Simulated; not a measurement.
Stackings of close-packed layers of AgBr (tetrahedral net, letters for double layers), each relaxed to a stress under 0.05 GPa; h and k mark layers whose two neighbours have the same or different letters; energies count from the stacking AB (P6_3mc).

These are results of DFT PBE, scalar-relativistic, plane waves, PAW, not measurements.

Cutoff 420 eV, Gaussian smearing of 0.02 eV, energies at zero smearing, symmetry of each start kept, no spin polarisation.

```json
{"start": "ABC (kkk)", "atoms": "6", "k mesh": "6×6×3", "excess energy (meV/atom)": "0.7", "spacing of like layers (Å)": "3.643", "a (Å)": "4.464", "gap on the mesh (eV)": "1.13"}
{"start": "ABCB (hkhk)", "atoms": "8", "k mesh": "6×6×2", "excess energy (meV/atom)": "0.4", "spacing of like layers (Å)": "3.637", "a (Å)": "4.468", "gap on the mesh (eV)": "1.14"}
{"start": "ABCACB (hkkhkk)", "atoms": "12", "k mesh": "6×6×2", "excess energy (meV/atom)": "0.5", "spacing of like layers (Å)": "3.638", "a (Å)": "4.467", "gap on the mesh (eV)": "1.13"}
{"start": "ABACBCACB (hhkkhkhkk)", "atoms": "18", "k mesh": "6×6×1", "excess energy (meV/atom)": "0.4", "spacing of like layers (Å)": "3.638", "a (Å)": "4.467", "gap on the mesh (eV)": "1.14"}
{"start": "ABACBAB (hhkkkhh)", "atoms": "14", "k mesh": "6×6×2", "excess energy (meV/atom)": "0.3", "spacing of like layers (Å)": "3.637", "a (Å)": "4.468", "gap on the mesh (eV)": "1.14"}
{"start": "ABCACAB (hkkhhkh)", "atoms": "14", "k mesh": "6×6×2", "excess energy (meV/atom)": "0.3", "spacing of like layers (Å)": "3.637", "a (Å)": "4.468", "gap on the mesh (eV)": "1.14"}
```

An odd mesh misses points on the zone edge, so a gap read on it can be too wide.

The reference crystal is the wurtzite form of AgBr, which isn't its usual structure.

Cost: 6 runs of about 13 core-minutes in all, on Arm Neoverse V2 (shared hosts).